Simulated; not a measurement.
Theory: DFT PBE, scalar-relativistic, plane waves, PAW. All cells share a 420 eV cutoff and Γ-centred k meshes spaced at most about 0.3 Å⁻¹ (about 0.25 or finer for metals, 2π included). No spin polarisation.

Temperature and zero-point effects are left out.

Compare these two cells of ZnSi₂N₂, each relaxed at this level.

A. Space group I4/mmm (No. 139), tetragonal, a = 2.746 Å, c = 14.814 Å. Around Zn lie 4 Zn at 2.75 Å, 2 N at 2.88 Å and 8 Si at 3.22 Å; Si has 5 N at 1.96–1.97 Å, 4 Si at 2.75 Å, 4 Si at 2.99 Å and 4 Zn at 3.22 Å; around N lie 5 Si at 1.96–1.97 Å, 4 N at 2.55 Å, 4 N at 2.75 Å and 1 Zn at 2.88 Å.

B. Space group P-3m1 (No. 164), trigonal, a = 2.861 Å, c = 9.819 Å. Zn is surrounded by 6 Zn at 2.86 Å and 6 Si at 2.87 Å; Si has 3 N at 1.76 Å, 6 Si at 2.86 Å and 3 Zn at 2.87 Å; N is surrounded by 3 Si at 1.76 Å.

Question: Which would you expect to be lower, and how large is the difference?

Answer: B is lower, by 0.48 eV/atom. A has space group I4/mmm (No. 139), 11.2 Å³/atom and no gap on its mesh; B has space group P-3m1 (No. 164), 13.9 Å³/atom and no gap. The shortest distance is 1.96 Å (Si–N) in A and 1.76 Å (Si–N) in B. Both come from invented guesses.

Weakly bound directions are ill-defined at this level, which has no dispersion term (P-3m1), and this can change margins and order among such cells. Cells relaxed within their symmetry can be saddle points.

B lies 0.48 eV/atom below A even though it is much less dense, so close packing does not decide the order here. The likely reason is the Si–N bonding. At 1.76 Å, the contacts in B are close to those of ordinary silicon nitrides, where strong, polar covalent bonds form. In A, each Si has more N neighbours, but at 1.96–1.97 Å these bonds are clearly stretched, and the extra contacts probably do not make up for the poorer overlap. Zn gains little in return, since its nearest N in A, at 2.88 Å, is far beyond a normal Zn–N bond.

With Zn(II) and nitride, the formula leaves silicon formally divalent on average, short of its usual tetravalent state. The surplus electrons probably occupy Si–Si and Zn–Si states, which would fit the missing gap in both cells. The smaller volume of A means that compression should at first reduce its energetic disadvantage. The ordering does not show that B would resist decomposition into silicon nitride, silicon and zinc.
